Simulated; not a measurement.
## Equation of state of manganese, diamond

The calculation used DFT, PBE, plane waves (420 eV) with PAW, scalar-relativistic.

The cell is scaled uniformly from the relaxed one, with fractional coordinates and shape fixed. Energies are extrapolated to zero smearing, pressures are those at the given smearing. Magnetic state: antiferromagnetic.

```json
{"V (Å³/atom)": "14.894", "E − E₀ (meV/atom)": "55.7", "P (GPa)": "10.22", "sphere moment (μB)": "1.40"}
{"V (Å³/atom)": "15.571", "E − E₀ (meV/atom)": "22.2", "P (GPa)": "5.79", "sphere moment (μB)": "1.65"}
{"V (Å³/atom)": "16.249", "E − E₀ (meV/atom)": "5.0", "P (GPa)": "2.49", "sphere moment (μB)": "1.88"}
{"V (Å³/atom)": "16.926", "E − E₀ (meV/atom)": "0.1", "P (GPa)": "0.00", "sphere moment (μB)": "2.09"}
{"V (Å³/atom)": "17.603", "E − E₀ (meV/atom)": "4.2", "P (GPa)": "-1.88", "sphere moment (μB)": "2.27"}
{"V (Å³/atom)": "18.280", "E − E₀ (meV/atom)": "15.4", "P (GPa)": "-3.31", "sphere moment (μB)": "2.44"}
{"V (Å³/atom)": "18.957", "E − E₀ (meV/atom)": "32.0", "P (GPa)": "-4.42", "sphere moment (μB)": "2.60"}
```

(1) Fit a third-order Birch-Murnaghan equation.

Answers

(1) V₀ = 16.92 Å³/atom, B₀ = 55 GPa, B₀′ = 6.0.

Time and hardware: 7 timed runs behind this (PBE equation of state; inputs of 2 atoms) needed 20 to 29 s of wall time each (median 25 s), on one thread of Intel Xeon Platinum 8259CL (Skylake/Cascade Lake). The hosts were shared with other jobs. The program was a development build.
